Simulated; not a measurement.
# HfSi: one input, then a changed one

The structure comes from a relaxation in the same program, started in the NiAs type, and has space group P6_3/mmc. Whether it is a known phase or the ground state wasn't checked.

First run: DFT, PBEsol, PAW with the program's default frozen-core files, scalar-relativistic.

Command: `dft run input.yaml --threads 1 --pin off --max-ram 3072MiB --backend cpu --events-out ev --progress --plain --runs-dir out` The run took 51 s on 1 thread of Arm Neoverse V2 (shared host), peak memory 0.47 GiB.

```yaml
crystal:
  lattice:
    - [3.6893277788, 0.0, 0.0]
    - [-1.8446638894, 3.1950515794, 0.0]
    - [0.0, 0.0, 6.6148313785]
  atoms:
    - { symbol: Hf, position: [0.0, 0.0, 0.0] }
    - { symbol: Hf, position: [0.0, 0.0, 0.5] }
    - { symbol: Si, position: [0.3333333333, 0.6666666667, 0.25] }
    - { symbol: Si, position: [0.6666666667, 0.3333333333, 0.75] }
kpoints:
  mp_grid: { grid: [10, 10, 6] }
  band_path:
    path:
      - [0.0, 0.0, 0.0]
      - [0.5, 0.0, 0.0]
      - [0.3333333333, 0.3333333333, 0.0]
      - [0.0, 0.0, 0.0]
      - [0.0, 0.0, 0.5]
      - [0.5, 0.0, 0.5]
      - [0.3333333333, 0.3333333333, 0.5]
      - [0.0, 0.0, 0.5]
      - [0.5, 0.0, 0.5]
    npoints: 14
scf:
  occupations: { method: fermi_dirac, width: 0.05 }
hamiltonian:
  xc: pbesol
  pseudopotentials: { kind: paw }
output:
  forces: true
  stress: true
  eigenvalues: true
  efg: { contact_densities: true }
  populations: true
  bader: true
  dos: { projected: true, de: 0.2, e_range: [-14, 8] }
  write_density: true
  write_potential: true
  elf: true
  volumetric_format: npy
```

Result: converged; pressure -0.01 GPa; no gap on the k mesh; 7 SCF iterations.

Spin–orbit coupling is left out, though it moves levels of the heavy atoms by tenths of an eV or more.

The input is then changed:

```diff
@@ -26,6 +26,7 @@
   occupations: { method: fermi_dirac, width: 0.05 }
 hamiltonian:
-  xc: pbesol
+  xc: rpbe
   pseudopotentials: { kind: paw }
+  hubbard: { sites: [{ species: Hf, l: d, u_eff: 5.0 }], double_counting: fll }
 output:
   forces: true
@@ -34,9 +35,3 @@
   efg: { contact_densities: true }
   populations: true
-  bader: true
-  dos: { projected: true, de: 0.2, e_range: [-14, 8] }
-  write_density: true
-  write_potential: true
-  elf: true
-  volumetric_format: npy
```

(1) Predict the outcome of the changed run.

Results:

(1) It converged; pressure 13.23 GPa; no gap on the k mesh; 10 SCF iterations.
